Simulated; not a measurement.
# Ge started on a Hf site and a Hf vacancy, 3.45 Å apart on the ideal sites in orthorhombic Pca2_1 HfO2, 95 atoms, charge 0

Computed with DFT, PBEsol, PAW, plane waves.

Command:

```sh
dft run in.yaml --threads 8 --pin off --max-ram 118750MiB --runs-dir r --events-out ev --progress --plain --backend cuda --devices 0,
```

The input less its lattice and atoms (starting moments on atoms near the defect: 2 μB in all):

```yaml
crystal:
  symmetry: { detect: false }
kpoints:
  mp_grid: { grid: [1, 1, 1], shift: [0.25, 0.25, 0.25] }
hamiltonian:
  xc: pbesol
magnetization:
  spin_polarized: true
  initial_magnetization: 2
  spin_locking: { lock_magnetization: hard }
scf:
  occupations: { method: fermi_dirac, width: 0.01 }
relax:
  f_tol: 0.03
  max_steps: 80
  escape_saddle: false
  adjacent_minimum: "off"
output:
  forces: true
  eigenvalues: true
  populations: true
```

Start:

```
Hf Ge O
1.0
    10.45658    0.00000    0.00000
     0.00000   10.03455    0.00000
     0.00000    0.00000   10.08314
Hf Ge O
30 1 64
Direct
  0.01662 0.13126 0.12433
  0.01646 0.13249 0.62388
  0.01579 0.63486 0.12530
  0.01352 0.63117 0.62500
  0.51713 0.13393 0.12736
  0.51783 0.13318 0.62651
  0.51420 0.63431 0.12348
  0.48803 0.36613 0.37409
  0.48241 0.36726 0.87806
  0.47794 0.86647 0.87765
  0.98636 0.36495 0.37420
  0.98344 0.36681 0.87466
  0.98161 0.86635 0.37400
  0.98612 0.86384 0.87317
  0.26805 0.36360 0.12434
  0.26191 0.36325 0.62430
  0.26872 0.86899 0.12066
  0.26615 0.86443 0.62411
  0.76643 0.36503 0.12366
  0.76706 0.37003 0.62415
  0.76874 0.86622 0.12171
  0.76840 0.86620 0.62460
  0.23012 0.13308 0.37398
  0.23204 0.13345 0.87593
  0.23196 0.63500 0.37188
  0.23525 0.63721 0.87651
  0.73486 0.13260 0.37044
  0.73384 0.13361 0.87681
  0.73193 0.63389 0.37166
  0.73560 0.63519 0.87343
  0.51864 0.63580 0.62699
  0.18234 0.03193 0.05637
  0.18287 0.03510 0.55517
  0.18584 0.53324 0.05534
  0.18493 0.53392 0.55689
  0.68314 0.03532 0.05558
  0.68678 0.03631 0.55397
  0.68618 0.53378 0.05258
  0.68488 0.53678 0.55602
  0.31573 0.45951 0.30431
  0.31451 0.46254 0.80646
  0.31386 0.96694 0.30359
  0.31295 0.96605 0.81149
  0.81593 0.46291 0.30401
  0.81588 0.46066 0.80561
  0.81430 0.96737 0.30490
  0.81618 0.96591 0.80130
  0.43633 0.46734 0.05314
  0.43581 0.46464 0.55178
  0.43214 0.96332 0.05476
  0.43484 0.96609 0.55288
  0.93339 0.46183 0.05693
  0.93084 0.46058 0.55643
  0.93208 0.96170 0.05913
  0.93895 0.96300 0.55703
  0.06636 0.03752 0.30033
  0.06560 0.03682 0.80569
  0.06724 0.53613 0.30551
  0.06359 0.53498 0.80392
  0.56853 0.03652 0.30472
  0.56678 0.03621 0.81037
  0.56751 0.53492 0.30438
  0.56508 0.53568 0.80353
  0.38128 0.23002 0.25368
  0.38211 0.22634 0.75324
  0.38421 0.73033 0.24450
  0.38489 0.73066 0.75341
  0.88154 0.23212 0.24908
  0.88369 0.22808 0.74921
  0.88365 0.72676 0.24729
  0.88030 0.72796 0.75095
  0.13246 0.26953 0.24829
  0.13453 0.26991 0.75235
  0.13333 0.77049 0.25077
  0.13345 0.77099 0.74872
  0.63591 0.26983 0.24984
  0.63470 0.27038 0.75225
  0.63416 0.76921 0.25499
  0.63242 0.77265 0.74435
  0.11629 0.27359 0.49888
  0.11779 0.27252 0.99716
  0.11703 0.76758 0.49632
  0.11825 0.77029 0.99955
  0.61893 0.26768 0.49896
  0.61745 0.27168 0.99869
  0.61673 0.76911 0.49849
  0.61729 0.76967 0.00046
  0.36624 0.23117 0.49785
  0.36812 0.23073 0.00288
  0.36684 0.72735 0.49902
  0.36529 0.72650 0.99683
  0.86491 0.23082 0.49949
  0.86835 0.23010 0.00055
  0.86767 0.72784 0.49738
  0.86777 0.73005 0.99877
```

Steps:

```tsv
step	energy less the first (eV)	largest force component (eV/Å)
start	0.000	2.027
1	-1.950	0.990
2	-2.601	0.661
3	-2.657	1.235
4	-2.850	0.369
5	-2.858	0.329
6	-2.906	0.086
7	-2.911	0.048
8	-2.915	0.031
9	-2.917	0.021
```

End:

```
Hf Ge O
1.0
    10.45658    0.00000    0.00000
     0.00000   10.03455    0.00000
     0.00000    0.00000   10.08314
Hf Ge O
30 1 64
Direct
  0.01764 0.13434 0.12083
  0.01901 0.13356 0.62319
  0.01611 0.63494 0.12218
  0.01734 0.63595 0.62319
  0.51376 0.13045 0.12010
  0.51905 0.13358 0.62678
  0.51617 0.64038 0.12911
  0.48522 0.36651 0.37650
  0.48512 0.36660 0.87727
  0.48631 0.86374 0.86640
  0.98350 0.36775 0.37279
  0.98618 0.36673 0.87452
  0.98069 0.86223 0.37330
  0.98697 0.86766 0.87411
  0.26832 0.36889 0.12453
  0.26765 0.37021 0.62822
  0.26692 0.86243 0.11901
  0.27130 0.86728 0.61602
  0.76607 0.36744 0.12339
  0.76934 0.36577 0.62797
  0.76443 0.86342 0.12485
  0.76551 0.86674 0.62832
  0.23619 0.14490 0.37682
  0.23552 0.13049 0.87357
  0.23298 0.63618 0.36676
  0.23517 0.63299 0.87035
  0.73876 0.13294 0.37920
  0.73513 0.13304 0.87736
  0.72865 0.63295 0.37251
  0.73557 0.63511 0.87504
  0.51784 0.61720 0.63609
  0.18052 0.03368 0.04970
  0.18574 0.03921 0.55394
  0.18291 0.53555 0.05197
  0.18582 0.53800 0.55593
  0.68405 0.03536 0.05756
  0.68518 0.03370 0.55600
  0.68149 0.53218 0.04762
  0.68047 0.53661 0.55941
  0.31435 0.45936 0.31017
  0.31735 0.46195 0.80815
  0.28699 0.97112 0.29474
  0.31373 0.95446 0.81101
  0.81267 0.46177 0.30471
  0.81892 0.46611 0.80527
  0.81561 0.96452 0.30447
  0.81860 0.96578 0.80490
  0.43426 0.46617 0.05537
  0.43753 0.47420 0.56162
  0.43311 0.96272 0.05408
  0.43435 0.96481 0.58422
  0.93262 0.46331 0.05543
  0.93219 0.46884 0.55192
  0.93430 0.96387 0.05454
  0.93386 0.96628 0.55380
  0.06936 0.03544 0.30582
  0.06695 0.03636 0.80266
  0.06436 0.53468 0.30119
  0.06773 0.53464 0.80212
  0.56377 0.06252 0.30913
  0.56760 0.03874 0.81173
  0.56660 0.52905 0.29961
  0.56688 0.53605 0.79629
  0.38367 0.23159 0.25011
  0.38580 0.22934 0.75274
  0.36616 0.71733 0.23684
  0.39394 0.71801 0.73298
  0.88487 0.22805 0.25122
  0.88548 0.23164 0.75055
  0.88334 0.72664 0.25039
  0.88732 0.73197 0.74984
  0.13230 0.27047 0.24836
  0.13581 0.26981 0.74965
  0.12588 0.77309 0.24509
  0.13846 0.76925 0.74639
  0.63261 0.26671 0.25468
  0.63646 0.27055 0.75393
  0.64133 0.75994 0.24611
  0.63842 0.77262 0.75576
  0.11753 0.27471 0.50011
  0.11857 0.26980 0.99869
  0.11170 0.76897 0.49600
  0.11881 0.76806 0.99605
  0.62123 0.27409 0.50360
  0.61723 0.26941 0.00282
  0.60416 0.73608 0.51866
  0.61702 0.77188 0.99978
  0.36982 0.23664 0.50413
  0.36682 0.23038 0.00054
  0.35681 0.72609 0.49414
  0.37063 0.72927 0.98890
  0.87002 0.23193 0.50261
  0.86821 0.23041 0.00086
  0.85938 0.73409 0.49890
  0.86806 0.72974 0.99942
```

The calculation finished and met its thresholds.

Time: 34 s of wall time on one NVIDIA GB300 with 8 processor threads, on a host shared with other runs; peak host memory 2.5 GiB.

Question: How much energy did the relaxation gain, and which atom moved most?

Answer: 2.92 eV in 9 steps, from a start with small random displacements; atom 86 (O) moved 0.41 Å, the median atom 0.05 Å (drift of the whole cell removed).

The moment started at 2 μB and ended at 2.0 μB; no other spin state is shown. The program warned that the state may not be the lowest. The one k point has no symmetry partners, which can distort the end along one axis.
